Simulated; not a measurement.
WCl₄ (Pm-3m)

These are results of DFT PBE, scalar-relativistic, plane waves, PAW, not measurements.

Settings: cutoff 420 eV, Γ-centred mesh 8×8×8 on the computed 5-atom cell, Gaussian smearing of 0.10 eV; no spin polarisation.

The structure is relaxed at this level of theory with its symmetry kept, and needn't be the ground state of this composition.

```
CELL_PARAMETERS angstrom
4.72737 0.00000 0.00000
0.00000 4.72737 0.00000
0.00000 0.00000 4.72737
ATOMIC_POSITIONS crystal
W 0.50000 0.50000 0.50000
Cl 0.00000 0.50000 0.50000
Cl 0.50000 0.00000 0.50000
Cl 0.50000 0.50000 0.00000
Cl 0.00000 0.00000 0.00000
```

(1) Formation energy from the elements' standard states (uncorrected)?

(2) Kohn–Sham band gap?

(3) Density of states at the Fermi level?

(4) Orbital (Löwdin) character within 0.5 eV of the Fermi level?

(5) Bader charge by site (e)?

Spin-orbit coupling is left out, which matters for the bands of heavy elements.

## Answers

(1) -0.196 eV/atom.

(2) none (metal).

(3) 2.9 states/eV per cell.

(4) Cl 3p 64 %, W 5d 33 %.

(5) W (1 in the cell) 1.85, Cl (3 in the cell) -0.43, Cl (1 in the cell) -0.56.

Another cell of WCl4 relaxed alike, in P31m, lies 0.40 eV/atom lower, so this cell isn't the stable form at this level.

The cell was found from a structure generator's guess, not taken from experiment. Löwdin shares on free-atom orbitals overweight diffuse shells.

Wall times with 5 atoms in the input, where recorded: PBE cell relaxation (2 runs), 10 to 29 s each; PBE single point, 46 s. They ran on one thread of Intel Xeon 6975P-C (Granite Rapids). Launch command: `dft run input.yaml --threads 1 --pin off --max-ram 2560MiB --backend cpu --events-out ev --progress --plain --runs-dir out`. Each time covers all that its run computed. The hosts were shared with other jobs. The program was a development build.
